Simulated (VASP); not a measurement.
# CuI in VASP: work function with PBE+D3(BJ)

Aim: the work function of CuI with PBE+D3(BJ).

All numbers are computed with VASP 6.6.1; they aren't measurements. Logs are shortened: lines on timing, memory, paths and dates and some standing lists are left out, and cuts for length are marked.

**1. The slab as given**

The cell holds a slab with vacuum, 12 atoms: a = 6.054 Å, b = 4.281 Å, c = 28.842 Å, α = 90.00°, β = 90.00°, γ = 90.00°.

**2. Work function, PBE+D3(BJ)**

INCAR reads:

```
SYSTEM = CuI
PREC = Accurate
ENCUT = 520
EDIFF = 1E-6
ISMEAR = -1
SIGMA = 0.05
LREAL = .False.
LASPH = .True.
NELM = 100
ALGO = Normal
ISIF = 2
LWAVE = .False.
LCHARG = .True.
LDIPOL = .True.
IDIPOL = 3
DIPOL = 0.5 0.5 0.255
GGA = PE
IVDW = 12
LELF = .True.
LVHAR = .True.
LVACPOTAV = .True.
```

KPOINTS reads:

```
regular mesh
0
Gamma
  4 6 1
  0 0 0
```

POSCAR reads:

```
CuI                                     
1.0
    6.0540000000      0.0000000000      0.0000000000
    0.0000000000      4.2808244533      0.0000000000
    0.0000000000      0.0000000000     28.8424733599
  Cu              I             
     6     6
Selective dynamics
Direct
     0.0000000000000000    0.0000000000000000    0.0693421799999996   F   F   F
     0.5000000000000000    0.5000000000000000    0.1435526100000004   F   F   F
     0.9950834441690870    0.0000000000000000    0.2164596855902892   T   T   T
     0.5021066109025575    0.5000000000000000    0.2899429679476358   T   T   T
     0.0217288905590799    0.0000000000000000    0.3630104884388218   T   T   T
     0.4146225396023759    0.5000000000000000    0.4064688326248858   T   T   T
     0.7500000000000000    0.5000000000000000    0.0693421799999996   F   F   F
     0.2500000000000000    0.0000000000000000    0.1435526100000004   F   F   F
     0.7527332883289757    0.5000000000000000    0.2162408021539247   T   T   T
     0.2579524819754479    0.0000000000000000    0.2878460158054124   T   T   T
     0.7694117132403466    0.5000000000000000    0.3601541367488324   T   T   T
     0.2499346191954627    0.0000000000000000    0.4386253382313067   T   T   T
```

Potentials or basis: VASP PAW PBE potentials, release 64 (Cu, I).

Started as:

```
$ cat potpaw_PBE.64/Cu/POTCAR potpaw_PBE.64/I/POTCAR > POTCAR
$ mpirun -np 8 vasp_std > vasp.out
```

OUTCAR:

```text
SYSTEM = CuI
   PREC = Accurate
   ENCUT = 520
   EDIFF = 1E-6
   ISMEAR = -1
   LREAL = .False.
   LASPH = .True.
   NELM = 100
   ISIF = 2
   GGA = PE
   IVDW = 12
 IVDW          = 12

 ion  position               nearest neighbor table
   1  0.000  0.000  0.069-   7 2.62   7 2.62   8 2.62
   2  0.500  0.500  0.144-   9 2.60   8 2.62   8 2.62   7 2.62
   3  0.995  0.000  0.216-   9 2.60   9 2.60  10 2.60   8 2.61
   4  0.502  0.500  0.290-  11 2.59  10 2.60  10 2.60   9 2.61
   5  0.022  0.000  0.363-  12 2.58  10 2.60  11 2.63  11 2.63
   6  0.415  0.500  0.406-  11 2.53  12 2.54  12 2.54
   7  0.750  0.500  0.069-   1 2.62   1 2.62   2 2.62
   8  0.250  0.000  0.144-   3 2.61   2 2.62   2 2.62   1 2.62
   9  0.753  0.500  0.216-   3 2.60   3 2.60   2 2.60   4 2.61
  10  0.258  0.000  0.288-   5 2.60   4 2.60   4 2.60   3 2.60
  11  0.769  0.500  0.360-   6 2.53   4 2.59   5 2.63   5 2.63
  12  0.250  0.000  0.439-   6 2.54   6 2.54   5 2.58

  LATTYP: Found a simple orthorhombic cell.
 ALAT       =     4.2808244533
 B/A-ratio  =     1.4142135624
 C/A-ratio  =     6.7375977863

  Lattice vectors:

 A1 = (   0.0000000000,  -4.2808244533,   0.0000000000)
 A2 = (   6.0540000000,   0.0000000000,   0.0000000000)
 A3 = (   0.0000000000,   0.0000000000,  28.8424733599)

Analysis of symmetry for initial positions (statically):
=====================================================================
 Subroutine PRICEL returns:
 Original cell was already a primitive cell.

 Routine SETGRP: Setting up the symmetry group for a
 simple orthorhombic supercell.

 Subroutine GETGRP returns: Found  2 space group operations
 (whereof  2 operations were pure point group operations)
 out of a pool of  8 trial point group operations.

The static configuration has the point symmetry C_1h.

Analysis of symmetry for dynamics (positions and initial velocities):
=====================================================================
 Subroutine PRICEL returns:
 Original cell was already a primitive cell.

 Routine SETGRP: Setting up the symmetry group for a
 simple orthorhombic supercell.

 Subroutine GETGRP returns: Found  2 space group operations
 (whereof  2 operations were pure point group operations)
 out of a pool of  8 trial point group operations.

The dynamic configuration has the point symmetry C_1h.

Analysis of constrained symmetry for selective dynamics:
=====================================================================
 Subroutine PRICEL returns:
 Original cell was already a primitive cell.

 Routine SETGRP: Setting up the symmetry group for a
 simple orthorhombic supercell.

 Subroutine GETGRP returns: Found  2 space group operations
 (whereof  2 operations were pure point group operations)
 out of a pool of  8 trial point group operations.

The constrained configuration has the point symmetry C_1h.

 Subroutine INISYM returns: Found  2 space group operations
 (whereof  2 operations are pure point group operations),
 and found     1 'primitive' translations

----------------------------------------------------------------------------------------

                                     Primitive cell

  volume of cell :     747.4847

  direct lattice vectors                    reciprocal lattice vectors
     6.054000000  0.000000000  0.000000000     0.165180046  0.000000000  0.000000000
     0.000000000  4.280824453  0.000000000     0.000000000  0.233599862  0.000000000
     0.000000000  0.000000000 28.842473360     0.000000000  0.000000000  0.034671090

  length of vectors
     6.054000000  4.280824453 28.842473360     0.165180046  0.233599862  0.034671090

  position of ions in fractional coordinates (direct lattice)
     0.000000000  0.000000000  0.069342180
     0.500000000  0.500000000  0.143552610
     0.995083444  0.000000000  0.216459686
     0.502106611  0.500000000  0.289942968
     0.021728891  0.000000000  0.363010488
     0.414622540  0.500000000  0.406468833
     0.750000000  0.500000000  0.069342180
     0.250000000  0.000000000  0.143552610
     0.752733288  0.500000000  0.216240802
     0.257952482  0.000000000  0.287846016
     0.769411713  0.500000000  0.360154137
     0.249934619  0.000000000  0.438625338

  ion indices of the primitive-cell ions
   primitive index   ion index
                 1           1
                 2           2
                 3           3
                 4           4
                 5           5
                 6           6
                 7           7
                 8           8
                 9           9
                10          10
                11          11
                12          12

----------------------------------------------------------------------------------------

 KPOINTS: regular mesh

Automatic generation of k-mesh.
 Grid dimensions read from file:
 generate k-points for:    4    6    1

 Generating k-lattice:

  Cartesian coordinates                     Fractional coordinates (reciprocal lattice)
     0.041295012  0.000000000  0.000000000     0.250000000  0.000000000  0.000000000
     0.000000000  0.038933310  0.000000000     0.000000000  0.166666667  0.000000000
     0.000000000  0.000000000  0.034671090     0.000000000  0.000000000  1.000000000

  Length of vectors
     0.041295012  0.038933310  0.034671090

  Shift w.r.t. Gamma in fractional coordinates (k-lattice)
     0.000000000  0.000000000  0.000000000

 Subroutine IBZKPT returns following result:
 ===========================================

 Found     12 irreducible k-points:

 Following reciprocal coordinates:
            Coordinates               Weight
  0.000000  0.000000  0.000000      1.000000
  0.250000  0.000000  0.000000      2.000000
  0.500000  0.000000  0.000000      1.000000
  0.000000  0.166667  0.000000      2.000000
  0.250000  0.166667  0.000000      4.000000
  0.500000  0.166667  0.000000      2.000000
  0.000000  0.333333  0.000000      2.000000
  0.250000  0.333333  0.000000      4.000000
  0.500000  0.333333  0.000000      2.000000
  0.000000  0.500000  0.000000      1.000000
  0.250000  0.500000  0.000000      2.000000
  0.500000  0.500000  0.000000      1.000000
   k-points           NKPTS =     12   k-points in BZ     NKDIM =     12   number of bands    NBANDS=     64
   number of dos      NEDOS =    301   number of ions     NIONS =     12
   total plane-waves  NPLWV = 331776
   dimension x,y,z NGX =    48 NGY =   32 NGZ =  216
   dimension x,y,z NGXF=    96 NGYF=   64 NGZF=  432
   ions per type =               6   6
   NGX,Y,Z   is equivalent  to a cutoff of  13.18, 12.43, 12.45 a.u.
   NGXF,Y,Z  is equivalent  to a cutoff of  26.36, 24.85, 24.90 a.u.
 SYSTEM =  CuI
   PREC   = accura    normal or accurate (medium, high low for compatibility)
   ISTART =      0    job   : 0-new  1-cont  2-samecut
   ICHARG =      2    charge: 1-file 2-atom 10-const
   ISPIN  =      1    spin polarized calculation?
   LNONCOLLINEAR =      F non collinear calculations
   LSORBIT =      F    spin-orbit coupling
   LASPH  =      T    aspherical Exc in radial PAW
   ENCUT  =  520.0 eV  38.22 Ry    6.18 a.u.  11.26  7.96 53.63*2*pi/ulx,y,z
   NELM   =    100;   NELMIN=  2; NELMDL= -5     # of ELM steps
   EDIFF  = 0.1E-05   stopping-criterion for ELM
   LREAL  =      F    real-space projection
   EDIFFG = 0.1E-04   stopping-criterion for IOM
   NSW    =      0    number of steps for IOM
   IBRION =     -1    ionic relax: 0-MD 1-quasi-New 2-CG
   NFREE  =      0    steps in history (QN), initial steepest desc. (CG)
   ISIF   =      2    stress and relaxation
   ISYM   =      2    0-nonsym 1-usesym 2-fastsym
   POTIM  = 0.5000    time-step for ionic-motion
   TEBEG  =    0.0;   TEEND  =   0.0 temperature during run
   PSTRESS=    0.0 pullay stress
   NELECT =     108.0000    total number of electrons
   NUPDOWN=      -1.0000    fix difference up-down
   EMIN   =  10.00;   EMAX   =-10.00  energy-range for DOS
   EFERMI =   0.00;   METHOD = LEGACY
   ISMEAR =    -1;   SIGMA  =   0.05  broadening in eV -4-tet -1-fermi 0-gaus
   EFERMI_NEDOS =   21; number of points for ismear=-14 and -15
   IALGO  =     38    algorithm
   IMIX   =      4    mixing-type and parameters
     AMIX     =   0.40;   BMIX     =  1.00
     AMIX_MAG =   1.60;   BMIX_MAG =  1.00
  volume/ion in A,a.u.               =      62.29       420.36
  Fermi-wavevector in a.u.,A,eV,Ry     =   0.859044  1.623357 10.040504  0.737956
  Thomas-Fermi vector in A             =   1.976339
   LORBIT       =      0    0 simple, 1 ext, 2 COOP (PROOUT), +10 PAW based schemes
   GGA     = PE    functional components
   LHFCALC =     F    Hartree Fock is set to
   AEXX    =    0.0000 exact exchange contribution
   IVDW    =    12    specifies the selected vdW correction
   LEPSILON=     F    determine dielectric tensor
   LRPA    =     F    only Hartree local field effects (RPA)
 non-spin polarized calculation
  energy-cutoff  :      520.00
  volume of cell :      747.48
 maximum number of plane-waves:     20184
 NGX is ok and might be reduce to    48
   NGX = 23   NGY = 15   NGZ =107

 number of electron     108.0000033 magnetization

 dipolmoment           0.000000      0.000000      0.016117 electrons x Angstroem

 Free energy of the ion-electron system (eV)
  ---------------------------------------------------
  ext. energy  EPLUGINS =         0.00000000
  ---------------------------------------------------
  free energy    TOTEN  =       -32.73223127 eV

  energy without entropy =      -32.73223095  energy(sigma->0) =      -32.73223111

 E-fermi :   0.0624     XC(G=0):  -4.4185

 val. band max:       -0.5893103546   @ k =   0.0000   0.0000   0.0000
 cond. band min:       0.7038795171   @ k =   0.0000   0.0000   0.0000
 fundamental gap:      1.2931898717
 Fermi energy:         0.0624232804

 k-point     1 :       0.0000    0.0000    0.0000
  band No.  band energies     occupation
      1     -14.6349      2.00000
      2     -14.3538      2.00000
      3     -14.0938      2.00000
      4     -13.9494      2.00000
      5     -13.7899      2.00000
      6     -13.5336      2.00000
[... 56 lines left out ...]
     63       3.5764      0.00000
     64       3.6895      0.00000

 k-point     2 :       0.2500    0.0000    0.0000
  band No.  band energies     occupation
      1     -14.5423      2.00000
      2     -14.2932      2.00000
      3     -14.1073      2.00000
      4     -14.0374      2.00000
      5     -13.8333      2.00000
      6     -13.5640      2.00000
[... 56 lines left out ...]
     63       3.6950      0.00000
     64       3.7629      0.00000

 k-point     3 :       0.5000    0.0000    0.0000
  band No.  band energies     occupation
      1     -14.3185      2.00000
      2     -14.3025      2.00000
      3     -14.1720      2.00000
      4     -14.1376      2.00000
      5     -13.8753      2.00000
      6     -13.5933      2.00000
[... 592 lines left out ...]
     63       3.6393      0.00000
     64       3.8325      0.00000

 k-point    12 :       0.5000    0.5000    0.0000
  band No.  band energies     occupation
      1     -14.1057      2.00000
      2     -14.0987      2.00000
      3     -13.9717      2.00000
      4     -13.9410      2.00000
      5     -13.6531      2.00000
      6     -13.3857      2.00000
[... 56 lines left out ...]
     63       4.1065      0.00000
     64       4.2664      0.00000

------------------------ aborting loop because EDIFF is reached ----------------------------------------

 Edisp (eV)   -3.46718

 E8    (eV) :    -1.5591

  FORCE on cell =-STRESS in cart. coord.  units (eV):
  Direction    XX          YY          ZZ          XY          YZ          ZX
  --------------------------------------------------------------------------------------
  -------------------------------------------------------------------------------------
  Total      -2.57928    -3.02374    -0.81567     0.00000     0.00000     0.26100
  in kB      -5.52849    -6.48115    -1.74832     0.00000     0.00000     0.55943
  external pressure =       -4.59 kB  Pullay stress =        0.00 kB

 VOLUME and BASIS-vectors are now :
 -----------------------------------------------------------------------------
  energy-cutoff  :      520.00
  volume of cell :      747.48
      direct lattice vectors                 reciprocal lattice vectors
     6.054000000  0.000000000  0.000000000     0.165180046  0.000000000  0.000000000
     0.000000000  4.280824453  0.000000000     0.000000000  0.233599862  0.000000000
     0.000000000  0.000000000 28.842473360     0.000000000  0.000000000  0.034671090

 POSITION                                       TOTAL-FORCE (eV/Angst)
 -----------------------------------------------------------------------------------
      0.00000      0.00000      2.00000        -0.570781      0.000000      0.726428
      3.02700      2.14041      4.14041         0.014461      0.000000     -0.016341
      6.02424      0.00000      6.24323        -0.003713      0.000000     -0.001014
      3.03975      2.14041      8.36267        -0.002655      0.000000      0.002916
      0.13155      0.00000     10.47012        -0.003233      0.000000      0.000293
      2.51012      2.14041     11.72357         0.001985      0.000000     -0.007737
      4.54050      2.14041      2.00000         0.392536      0.000000     -0.386084
      1.51350      0.00000      4.14041         0.181624      0.000000     -0.320202
      4.55705      2.14041      6.23692         0.008154      0.000000      0.000544
      1.56164      0.00000      8.30219        -0.006106      0.000000     -0.001358
      4.65802      2.14041     10.38774        -0.008208      0.000000      0.001443
      1.51310      0.00000     12.65104        -0.004064      0.000000      0.001113
 -----------------------------------------------------------------------------------
    total drift:                                0.001221     -0.000000     -0.001426

  FREE ENERGIE OF THE ION-ELECTRON SYSTEM (eV)
  ---------------------------------------------------
  free  energy   TOTEN  =       -36.1994141695 eV

  energy  without entropy=      -36.1994138519  energy(sigma->0) =      -36.19941401

 vacuum level on the upper side and lower side of the slab         4.087         3.974
```

Run time: 4 min. Hardware: 8 MPI ranks of Intel Xeon Platinum 8488C (Sapphire Rapids), shared host; peak memory 0.33 GiB.

Results:

```yaml
Free_energy: -36.1994 eV
Largest_force: 0.924 eV/Å
Band_gap_on_the_k_mesh: 1.29 eV, direct
Dispersion_energy_per_atom: -0.289 eV
Ionisation_potential_of_the_upper_face: 4.68 eV
```

Forces in eV/Å, atoms in the order of the input:
```
Cu  -0.571  0.000  0.726
Cu   0.014  0.000 -0.016
Cu  -0.004  0.000 -0.001
Cu  -0.003  0.000  0.003
Cu  -0.003  0.000  0.000
Cu   0.002  0.000 -0.008
I    0.393  0.000 -0.386
I    0.182  0.000 -0.320
I    0.008  0.000  0.001
I   -0.006  0.000 -0.001
I   -0.008  0.000  0.001
I   -0.004  0.000  0.001
```

Caveat: spin-orbit coupling is left out, which moves the levels of the heavy elements.
